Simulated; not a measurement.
Below is a relaxed structure of Si5F. The cell was found from a structure generator's guess, not taken from experiment.

Level of theory: DFT PBE, scalar-relativistic, plane waves, PAW. Cutoff 420 eV, Γ-centred mesh, Gaussian smearing, no spin polarisation.

```cif
data_structure
_symmetry_space_group_name_H-M 'P 1'
_symmetry_Int_Tables_number 1
_cell_length_a 4.2573
_cell_length_b 4.2573
_cell_length_c 7.6319
_cell_angle_alpha 90.000
_cell_angle_beta 90.000
_cell_angle_gamma 117.371
_cell_volume 122.84
loop_
_atom_site_label
_atom_site_type_symbol
_atom_site_fract_x
_atom_site_fract_y
_atom_site_fract_z
_atom_site_occupancy
Si1 Si 0.66849 0.33151 0.12867 1
Si2 Si 0.67019 0.32981 0.81779 1
Si3 Si 0.32981 0.67019 0.81779 1
Si4 Si 0.33151 0.66849 0.12867 1
Si5 Si 0.00000 0.00000 0.20100 1
F1 F 0.00000 0.00000 0.41570 1
```

Formation energies are uncorrected and refer to the elements' standard structures at the same level (F₂ as a molecule).

(1) What space group does it have?

(2) What is its formation energy per atom?

(3) Is it a metal?

## Answers

(1) Cmm2 (No. 35). Conventional cell: a = 4.425 Å, b = 7.274 Å, c = 7.632 Å. Around Si on a site of symmetry m lie 7 Si at 2.37–2.59 Å; Si on a second site of symmetry m has 4 Si at 2.37–2.50 Å; Si on a site of symmetry mm2 is surrounded by 1 F at 1.64 Å and 6 Si at 2.47–2.59 Å; F is surrounded by 1 Si at 1.64 Å.

(2) −0.18 eV/atom. It lies below the elements, which doesn't yet make it stable against other compounds or structures.

(3) Yes, bands cross the Fermi level on the 10×10×6 mesh.

The last run used a 10×10×6 mesh (in the run's order of axes) for its 6-atom cell and Gaussian smearing of 0.10 eV. Weakly bound directions are ill-defined at this level, which has no dispersion term. This cell was reached by moving the atoms of another relaxed cell at random and relaxing again, last within the group found; it had no such test of its own.

Wall time of the runs with 6 to 12 atoms in the input, where recorded: PBE single point (3 runs), 5.7 to 21 s each; PBE cell relaxation (2 runs), 2.1 to 3.2 min each. They ran on one thread of Intel Xeon Platinum 8488C (Sapphire Rapids). Launch command: `dft run input.yaml --threads 1 --pin off --max-ram 2560MiB --backend cpu --events-out ev --progress --plain --runs-dir out`. The times give a sense of scale, and aren't a controlled comparison. The hosts were shared with other jobs. The program was a development build.
